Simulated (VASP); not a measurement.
TiN, 18 atoms in the cell. The cell holds a slab with vacuum, 18 atoms: a = 4.240 Å, b = 2.998 Å, c = 25.993 Å, α = 90.00°, β = 90.00°, γ = 90.00°. The cell was built by a generator and needn't be a form met in nature.

```yaml
Program: VASP 6.6.1
Task: work function
Functional: PBE
Potentials_or_basis: VASP PAW PBE potentials, release 64 (Ti_sv, N)
Cutoff: 520 eV
k_mesh: 8 × 11 × 1
Occupations: methfessel-paxton, width 0.1 eV
Spin: no spin polarisation
Further_INCAR_settings: ALGO = Normal; EDIFF = 1e-06
```

Potentials or basis: VASP PAW PBE potentials, release 64 (Ti_sv, N).

Run with:

```console
$ cat potpaw_PBE.64/Ti_sv/POTCAR potpaw_PBE.64/N/POTCAR > POTCAR
$ mpirun -np 4 vasp_std > vasp.out
```

Hardware: 4 MPI ranks on Intel(R) Xeon(R) Platinum 8259CL CPU @ 2.50GHz (Skylake/Cascade Lake) (shared host).

Question: How long does it take, and how much memory?

Answer: Wall time 13 min on 4 MPI ranks on Intel(R) Xeon(R) Platinum 8259CL CPU @ 2.50GHz (Skylake/Cascade Lake) (shared host), peak memory 0.79 GiB a rank. Counts: scf iterations 30, k points 30.
